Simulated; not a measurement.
YAu2, 3 atoms in the cell. Symmetry: P4/mmm, No. 123, tetragonal system. The conventional cell has a = 4.250 Å, b = 4.250 Å, c = 4.211 Å, α = 90.00°, β = 90.00°, γ = 90.00°. Y (site symmetry 4/mmm) is surrounded by 8 Au at 2.99 Å. Au (site symmetry mmm) has 4 Y at 2.99 Å and 4 Au at 3.01 Å as nearest neighbours. The cell was built by a generator and needn't be a form met in nature.

* Program: an electronic-structure code
* Task: relaxation of cell and atoms
* Functional: PBEsol
* Potentials or basis: built-in PAW
* Cutoff: 420 eV (not typed: the program's choice for these potentials)
* k mesh: 6 × 6 × 6
* Occupations: fermi-dirac, width 0.05 eV
* Spin: no spin polarisation

Potentials or basis: built-in PAW.

Launch:

```console
$ dft run input.yaml --threads 2 --pin off --max-ram 5632MiB --backend cpu --events-out ev --progress --plain --runs-dir out
```

Hardware: 2 threads of Arm Neoverse V1, with other jobs on the host.

Question: How long does it take, and how much memory?

Answer: Wall time 18 s on 2 threads of Arm Neoverse V1, with other jobs on the host, peak memory 0.4 GiB. Counts: scf iterations 37, plane waves 1383, k points 40, bands 30, ion steps 6.
